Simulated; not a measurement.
input.yaml

```yaml
crystal:
  lattice:
    - [-1.5274112636, 1.5274112636, 1.5274112636]
    - [1.5274112636, -1.5274112636, 1.5274112636]
    - [1.5274112636, 1.5274112636, -1.5274112636]
  atoms:
    - { symbol: Ru, position: [0.0, 0.0, 0.0] }
hamiltonian:
  xc: pbe
  pseudopotentials:
    kind: paw
    paw:
      Ru: "pseudopotentials/Ru.paw"
basis:
  ecutwfc: 420
  fft_grid_basis: typed
kpoints:
  mp_grid: { grid: [24, 24, 24], shift: [0, 0, 0] }
magnetization:
  spin_polarized: false
scf:
  occupations: { method: fermi_dirac, width: 0.1 }
output:
  write_density: true
  write_potential: true
  elf: true
  volumetric_format: npy
```

Output

```
Engine: dft, x86_64-unknown-linux-gnu
Pseudopotentials: kind: paw
Pseudopotential: Ru, paw, valence charge 16, recommended cutoff 420 eV (normal) 
Functional definition: PBE
  parameter kappa = 0.804
  parameter beta = 0.06672455060314922
  exchange = pbe_x(kappa = kappa, mu = beta*pi^2/3)
  correlation = pbe_c(beta = beta)
Crystal: 1 atoms, lattice volume = 14.254 Å³
Basis set: ecut = 420 eV, 321 PW (Γ)
Bands: 12, of which v1, the nominal top of the filled ones, is band 8 counted from 1 (7 counted from 0)
Symmetry: 48 space group operations
Space group: Im-3m (ITA 229), of the structure as read, at distance tolerance 2.4e-5 Å
k-points: 413 of 13824
Non-local potential: Ru, projectors of the file, l = 0: 3, l = 1: 2, l = 2: 2, l = 3: 1
PAW form: soft (Blöchl's): semilocal exchange-correlation on the pseudo side does not see the compensation charge
PAW one-centre angular grid: Ru, 590 points (default); XC on 64 Gauss nodes
Initial density: superposition of atomic densities (neutral atoms: chi_scale 0, normalization atom), corrected by the library's trained network
Initial wavefunctions: pseudopotential atomic-orbital guess
Functional: x = pbe(κ = 0.804, μ = 0.2195149727645171), c = pbe(β = 0.06672455060314922)
SCF iter   1: F=—  HF=-5878.094862 eV  |F-HF|=—  |Δ(HF+E_count)|=         —  Δρ=3.44e-3  dr2=2.78e-4  ethr=1.77e-3  ⟨swp⟩=5.0  Hψ=27177  notcnv=0
SCF iter   2: F=—  HF=-5878.094805 eV  |F-HF|=—  |Δ(HF+E_count)|=   5.71e-5  Δρ=1.81e-3  dr2=9.26e-5  ethr=1.74e-6  ⟨swp⟩=2.0  Hψ=11456  notcnv=0
SCF iter   3: F=—  HF=-5878.094991 eV  |F-HF|=—  |Δ(HF+E_count)|=   1.86e-4  Δρ=7.61e-4  dr2=7.52e-5  ethr=5.79e-7  ⟨swp⟩=2.0  Hψ=8327  notcnv=0
SCF iter   4: F=—  HF=-5878.094969 eV  |F-HF|=—  |Δ(HF+E_count)|=   2.22e-5  Δρ=1.44e-4  dr2=2.47e-6  ethr=4.70e-7  ⟨swp⟩=2.3  Hψ=6948  notcnv=0
iter 5 did not close the SCF: its close was put off for the readings that it lacked (scf_convergence_deferred on its scf_iter line)
SCF iter   5: F=-5878.094968 eV  HF=-5878.094968 eV  |F-HF|=6.67e-9  |Δ(HF+E_count)|=   7.12e-7  Δρ=2.12e-5  dr2=2.74e-8  ethr=1.55e-8  ⟨swp⟩=2.3  Hψ=7155  notcnv=0
SCF iter   6: F=-5878.094968 eV  HF=-5878.094968 eV  |F-HF|=2.17e-9  |Δ(HF+E_count)|=   5.12e-9  Δρ=4.97e-6  dr2=3.23e-9  ethr=1.71e-10  ⟨swp⟩=1.0  Hψ=14597  notcnv=0
SCF 1 converged in 6 iterations: F = -5878.094968 eV  dr2 = 3.23e-9
SCF converged after 6 iterations
Free energy (F): -5878.094968 eV
Harris-Foulkes:  -5878.094968 eV  (|F-HF|=2.17e-9)
Internal energy: -5878.029671 eV  (E = F + TS)
E sigma→0 (E₀):  -5878.062320 eV
Entropy (-TS):   -0.065297 eV (-65.297 meV/atom)
Fermi energy:    22.312573 eV
--- Per-component energies (eV) ---
  E_band       = -70.708311
  E_kinetic    = 513.519992
  E_local      = -1309.919586  (includes V_loc(G=0)·N_el)
  E_nonlocal   = 344.057121
  E_hartree    = 421.052760
  E_xc         = -189.940984
  E_vxc        = -238.397501  (∫ρ·V_xc dr)
  E_paw        = -3461.034585  (= ΣΔE_a)
  E_vpaw       = -222.075984  (= ΣTr[D̂ρ^β])
  E_aug_tail   = -0.000187  (compensation charges beyond the density's cutoff)
  E_ewald      = -2195.764203
  E_smearing   = -0.065297  (= −TS)
  E_closure    = 0.000000  (closes the sum)
  Σ components = -5878.094968   (vs F -5878.094968, Δ=0.00e0)
--- Band table (eV; the first three rows and the last of 413) ---
  k-point 0: bands = ["-50.7569", "-20.2126", "-20.2126", "-20.2126", "14.4613", "19.5868", "19.5868", "19.5868", "22.2265", "22.2265", "39.2006", "39.2006"]
  k-point 1: bands = ["-50.7542", "-20.2289", "-20.2178", "-20.2125", "14.5365", "19.5524", "19.5851", "19.6507", "22.1800", "22.2286", "39.2458", "39.2853"]
  k-point 2: bands = ["-50.7463", "-20.2769", "-20.2333", "-20.2126", "14.7566", "19.4529", "19.5767", "19.8409", "22.0585", "22.2355", "39.3485", "39.4881"]
  k-point 412: bands = ["-50.4802", "-20.8669", "-20.8669", "-20.8669", "16.2357", "16.2357", "24.0686", "24.0686", "24.0686", "31.5074", "31.5074", "31.5074"]
```

Launched by

```sh
dft run input.yaml --threads 1 --pin off --max-ram 3584MiB --backend cpu --events-out ev --progress --plain --runs-dir out
```

On 1 thread of Intel(R) Xeon(R) Platinum 8259CL CPU @ 2.50GHz (Skylake/Cascade Lake) (shared host) this took about 6.5 s of wall time and 6.5 s of CPU time.
